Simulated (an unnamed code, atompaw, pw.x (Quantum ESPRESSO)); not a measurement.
pw.x on diamond Si: one setting changed

Potential: PAW, atompaw 4.2.0.5, LDA (PW92); core [Ne], reference 3s2 3p2; waves: 3s (bound): rc 1.95 bohr; 3s channel at 0.25 Ry: rc 1.95 bohr; 3p (bound): rc 2.05 bohr; 3p channel at 0.05 Ry: rc 2.05 bohr; 3d channel at 0.05 Ry: rc 2.05 bohr; 3d channel at 1.75 Ry: rc 2.05 bohr; local part: bessel scheme, radius 1.60 bohr; core correction: smooth core density matched at 1.60 bohr; augmentation: sinc compensation charge, radius 1.70 bohr; PAW radius 2.05 bohr; waves and projectors: custom rrkj vanderbiltortho.

The reference run (k-mesh 9³, cutoffs 40/400 Ry, Fermi–Dirac 0.01 Ry, mixing_beta 0.4, conv_thr 1e-9, no spin) gives 0.11 GPa at 19.694 Å³/atom, where all-electron LAPW gives -0.03 GPa. This run, with its own iteration cap, changes degauss to 0, a wrong or extreme entry chosen on purpose.

```
&control
  calculation='scf', prefix='x', pseudo_dir='./', outdir='./tmp', tstress=.true., disk_io='none'
/
&system
  ibrav=0, nat=2, ntyp=1, ecutwfc=40, ecutrho=400, nbnd=11,
  occupations='smearing', smearing='fd', degauss=0
/
&electrons
  conv_thr=1e-09, mixing_beta=0.4, electron_maxstep=70
/
ATOMIC_SPECIES
Si 1.0 Si.UPF
CELL_PARAMETERS angstrom
  0.00000000 2.70050288 2.70050288
  2.70050288 0.00000000 2.70050288
  2.70050288 2.70050288 0.00000000
ATOMIC_POSITIONS crystal
Si 0.0000 0.0000 0.0000
Si 0.2500 0.2500 0.2500
K_POINTS automatic
9 9 9 0 0 0
```

```bash
pw.x < Si.scf.in > Si.scf.out
```

How does the run end?

It stops with "set_occupations: smearing requires a value for gaussian broadening (degauss)".

```
Error in routine  set_occupations (1):
      smearing requires a value for gaussian broadening (degauss)
```

The run took about 0.5 s on one core of a shared host (Intel(R) Xeon(R) Platinum 8488C, 96 threads, 744 GiB, load 25).

The version of Quantum ESPRESSO was 7.5.
